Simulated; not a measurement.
The elements of this relaxed trial crystal are hidden behind letters.

```
lattice vectors (Å)
  -2.7512    2.7512    6.5782
   2.7512   -2.7512    6.5782
   2.7512    2.7512   -6.5782
fractional positions
X 0.3726 0.8726 0.5000
X 0.8726 0.3726 0.5000
X 0.6274 0.1274 0.5000
X 0.1274 0.6274 0.5000
X 0.0000 0.0000 0.0000
Z 0.2591 0.2591 0.0000
Z 0.7409 0.7409 0.0000
Q 0.5000 0.5000 0.0000
```

Theory: DFT PBE, scalar-relativistic, plane waves, PAW. Plane waves to 420 eV, an 8×8×8 mesh through Γ for the 8-atom cell and 0.10 eV Gaussian smearing; no spin polarisation.

* Space group: I4/mmm (No. 139)
* Conventional cell: a = 5.502 Å, c = 13.156 Å
* Volume per atom: 24.90 Å³
* Density: 6.82 g/cm³
* Energy over the elements: +0.13 eV/atom
* Gap on the 8×8×8 mesh of the 8-atom cell: 0 eV (a metal)

Energies are uncorrected and count from the elements' standard states at the same level.

**Question.** X is a p-block element of period 5, Z is a p-block element of period 4 and Q is a p-block element of period 4. Which elements are they?

**Answer.** X = Sn, Z = Ge, Q = Se, so the formula is Sn5Ge2Se. Density times volume gives a mean mass of 6.82 × 24.90/1.6605 = 102.3 u per atom, and this set has 102.2 u. Sn on a site of symmetry 2mm is surrounded by 4 Ge at 3.13–3.25 Å, 2 Se at 3.22 Å, 4 Sn at 3.22–3.35 Å and 4 Sn at 3.89 Å; Ge has 9 Sn at 3.13–3.41 Å, 1 Se at 3.17 Å and 4 Ge at 3.90 Å; Se has 2 Ge at 3.17 Å, 8 Sn at 3.22 Å and 4 Sn at 3.89 Å; 1 more site not described. Other sets within the hints have nearly the same mass, so mass alone doesn't settle it; this one was computed.

Symmetry constrained the relaxation, so the result can be a saddle point. Another cell of the same search, in R-3m, lies 117 meV/atom lower, so this cell isn't the stable form at this level.

Timing: 3 of the runs behind this (PBE cell relaxation; inputs of 8 atoms) took 56 s to 13 min of wall time each, on one thread of Intel Xeon 6975P-C (Granite Rapids). Launch command: `dft run input.yaml --threads 1 --pin off --max-ram 2560MiB --backend cpu --events-out ev --progress --plain --runs-dir out`. The hosts were shared, and the program was a development build.
